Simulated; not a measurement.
## AlHO2 — O-17 NMR of the central transition

Cell: an entry of the Crystallography Open Database (COD), ions relaxed with PBE at fixed cell.

```xyz
16
Lattice="9.3200 0.0000 0.0000 0.0000 2.8120 0.0000 0.0000 0.0000 4.3150" Properties=species:S:1:pos:R:3 pbc="T T T"
Al    8.0034    0.7030    0.2097
Al    1.3166    2.1090    4.1053
Al    5.9766    2.1090    2.3672
Al    3.3434    0.7030    1.9478
H     0.8859    0.7030    1.8253
H     8.4341    2.1090    2.4897
H     3.7741    2.1090    3.9828
H     5.5459    0.7030    0.3322
O     1.8255    0.7030    3.0154
O     7.4945    2.1090    1.2996
O     2.8345    2.1090    0.8579
O     6.4855    0.7030    3.4571
O     0.5114    0.7030    0.8703
O     8.8086    2.1090    3.4447
O     4.1486    2.1090    3.0278
O     5.1714    0.7030    1.2872
```

Sites (sets of like atoms) are named by element and the number of their first atom in this list.

Level of theory: DFT, r2SCAN, plane waves and PAW, scalar-relativistic, 500 eV cutoff, Γ-centred 3×7×5 k-points, Fermi–Dirac smearing 0.02 eV.

O-17 has I = 5/2 and Q = -25.58 mb (Pyykkö 2018); at 9.4 T its Larmor frequency is ν₀ = 54.3 MHz. Only the quadrupole interaction is simulated: positions count from each site's isotropic chemical shift, and J coupling is left out, as are shift anisotropy and dipolar coupling, which fast spinning averages.

**Question.** What does the O-17 spectrum (fast magic-angle spinning) show for each site?

**Answer.** 

```json
{"site": "O9", "first shell": "3 Al at 1.85–1.86 Å; also 3 H at 1.52–2.59 Å", "C_Q (MHz)": "1.41", "η": "0.65", "P_Q (MHz)": "1.50", "δ_QIS (ppm)": "-4.59", "breadth (kHz)": "0.575"}
{"site": "O13", "first shell": "1 H at 1.03 Å, 3 Al at 1.94–1.95 Å; also 1 Al at 3.03 Å", "C_Q (MHz)": "-4.63", "η": "0.10", "P_Q (MHz)": "4.64", "δ_QIS (ppm)": "-43.8", "breadth (kHz)": "5.26"}
```

δ_QIS = −(ν_Q²/30ν₀²)[I(I+1) − 3/4](1 + η²/3) × 10⁶ ppm with ν_Q = 3|C_Q|/[2I(2I−1)]; it falls as 1/B₀² in ppm, and the breadth as 1/B₀ in kHz.

At O9 V_zz stands upright on the plane through its three neighbours (within 5°). At O13 V_zz points along its shortest bond, to H (within 3°).

At this cell the principal stresses reach 6 GPa in size with r2SCAN, which can matter for small gradients. The largest force is 0.3 eV/Å, so the atoms aren't at the calculated equilibrium and relaxing them would move these values. The entry's hydrogen positions were far off; the other atoms hardly move on relaxation.

The run behind this (16 atoms in its input) needed 13 s of wall time on one thread of Intel Xeon 6975P-C (Granite Rapids), with a peak memory of 0.71 GiB. Command: `dft run input.yaml --threads 1 --pin off --max-ram 2560MiB --backend cpu --events-out ev --progress --plain --runs-dir out`. The host was shared, so the time is rough. The program was a development build.
